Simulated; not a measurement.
A relaxed cell of CsGe is given with its symmetry left out. The cell was found from a structure generator's guess, not taken from experiment.

Theory: DFT PBE, scalar-relativistic, plane waves, PAW. Cutoff 420 eV, Γ-centred mesh, Gaussian smearing, no spin polarisation.

```yaml
crystal:
  lattice:
    - [3.53024, 0.00000, 0.00000]
    - [0.00000, 3.53024, 0.00000]
    - [0.00000, 0.00000, 5.72620]
  atoms:
    - { symbol: Cs, position: [0.00000, 0.00000, 0.00000] }
    - { symbol: Ge, position: [0.50000, 0.50000, 0.50000] }
```

Energies over the elements count from the elements' standard structures at the same level, with no fitted energy shifts.

Task: What space group does it have?

Result: P4/mmm (No. 123), the CuAu (L1_0) type. Conventional cell: a = 3.530 Å, c = 5.726 Å. Cs has 4 Cs at 3.53 Å and 8 Ge at 3.80 Å; Ge is surrounded by 4 Ge at 3.53 Å and 8 Cs at 3.80 Å.

Task: How far does it lie from the elements in energy?

Result: +0.48 eV/atom. The separate elements lie lower, so it is unstable against them.

Task: Is it a metal?

Result: Yes, bands cross the Fermi level on the 16×16×10 mesh.

Task: From what recipe could a structure generator have reached it?

Result: One such recipe: ordered superstructure of fcc (P4/mmm, No. 123). Other recipes can lead to the same cell.

The last run used a 16×16×10 mesh (in the run's order of axes) for its 2-atom cell and Gaussian smearing of 0.10 eV. The cell is a metal run without spin; a magnetic state may lie lower. A structure relaxed within its symmetry needn't be a true minimum.

Wall times with 2 atoms in the input, where recorded: PBE single point, 2.4 s; PBE cell relaxation (2 runs), 39 s to 3.2 min each. They ran on one thread of Intel Xeon Platinum 8488C (Sapphire Rapids). Launch command: `dft run input.yaml --threads 1 --pin off --max-ram 2048MiB --backend cpu --events-out ev --progress --plain --runs-dir out`. Each time covers all that its run computed. The hosts were shared, and the program was a development build.
